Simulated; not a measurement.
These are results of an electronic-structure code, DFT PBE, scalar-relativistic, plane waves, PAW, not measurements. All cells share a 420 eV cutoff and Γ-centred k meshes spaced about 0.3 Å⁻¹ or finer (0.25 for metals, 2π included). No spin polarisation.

Temperature and zero-point effects are left out.

Two forms of Ta5Ti3 were relaxed alike.

A.

```
Ti Ta
1.0
     3.29940    0.00000    0.00000
     0.00000    3.29940    0.00000
     0.00000    0.00000   13.05958
Ti Ta
3 5
Cartesian
  1.6497 1.6497 3.3006
  1.6497 1.6497 6.5298
  1.6497 1.6497 9.7590
  0.0000 0.0000 11.4199
  0.0000 0.0000 1.6396
  0.0000 0.0000 4.9212
  0.0000 0.0000 8.1384
  1.6497 1.6497 0.0000
```

B.

```
Ti Ta
1.0
    -3.28726    3.28726    3.28726
     3.28726   -3.28726    3.28726
     3.28726    3.28726   -3.28726
Ti Ta
3 5
Direct
  0.50000 0.00000 0.50000
  0.00000 0.50000 0.50000
  0.50000 0.50000 0.00000
  0.50000 0.50000 0.50000
  0.00000 0.00000 0.50000
  0.00000 0.00000 0.00000
  0.00000 0.50000 0.00000
  0.50000 0.00000 0.00000
```

**Question.** Which placement of the atoms is lower in energy, and by how much?

**Answer.** B is lower, by 8 meV/atom. The two share one framework of sites and differ in which element sits where. A has Ti and Ta ordered on bcc sites, space group P4/mmm (No. 123), 17.8 Å³/atom and no gap on its mesh; B has Ti and Ta ordered on bcc sites, space group Im-3m (No. 229), 17.8 Å³/atom and no gap. Counting all near atoms (those within 1.25 times the shortest distance at each site; a plus sign parts nearer from farther groups), A and B both have Ta 8+6, Ti 8+6. Even the lower one lies +0.08 eV/atom against the reference forms of the elements (uncorrected), so neither is stable at this level. Both come from trial cells of a structure search, whose lowest cell (Amm2, 17.9 Å³/atom) lies 49 meV/atom below the lower of the two.

The k mesh leaves some 4 meV/atom of noise in the energy of each metallic cell. These runs have no spin–orbit coupling, which can matter for Ta. Trial moments fell under 0.15 μB along the way in P4/mmm and Im-3m; another start might hold them. Cells relaxed within their symmetry can be saddle points.

Wall time of the runs with 8 atoms in the input, where recorded: PBE single point (2 runs), 19 to 46 s each; PBE cell relaxation (2 runs), 58 s to 2.5 min each. They ran on one thread of Intel Xeon Platinum 8259CL (Skylake/Cascade Lake). Launch command: `dft run input.yaml --threads 1 --pin off --max-ram 2560MiB --backend cpu --events-out ev --progress --plain --runs-dir out`. This isn't a like-for-like benchmark. The hosts were shared with other jobs. The program was a development build.
